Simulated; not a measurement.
Ti, omega (AlB2-type): geometry optimisation

All numbers below come from an electronic-structure code, DFT, BLYP, plane waves (420 eV) with PAW, scalar-relativistic. The PAW files were generated under PBE, with cores re-solved for the functional.

k-point mesh 8×8×11, Fermi-Dirac smearing 0.1 eV, no spin polarisation. Cell and atoms relax.

Starting structure:

```
Ti
1.0
     4.63830    0.00000    0.00000
    -2.31915    4.01689    0.00000
     0.00000    0.00000    2.84328
Ti
3
Direct
  0.00000 0.00000 0.00000
  0.33333 0.66667 0.50000
  0.66667 0.33333 0.50000
```

Question: The pressure at the start is -0.5 GPa. By how much does the volume change?

Answer: From 17.66 to 17.56 Å³ per atom, -0.5 %. The final cell has a = 4.615 Å, c = 2.856 Å (c/a = 0.619).

Question: How much energy does the relaxation gain?

Answer: 0.7 meV per atom.

Path of the relaxation (the plane waves are chosen anew near the end, which can shift the energy a little):

| step | E − E(final) (meV/atom) | V (Å³/atom) | P (GPa) | max force (eV/Å) |
| --- | --- | --- | --- | --- |
| 0 | 0.69 | 17.658 | -0.52 | 0.000 |
| 1 | 0.03 | 17.517 | 0.28 | 0.000 |
| 2 | -0.01 | 17.576 | -0.07 | 0.000 |
| 3 | -0.01 | 17.564 | 0.00 | 0.000 |
| 4 | 0.00 | 17.564 | 0.00 | 0.000 |

Run time: the BLYP relaxation behind this (3 atoms in its input) took 9.6 s of wall time on 2 threads (processor not recorded). The program was a development build.
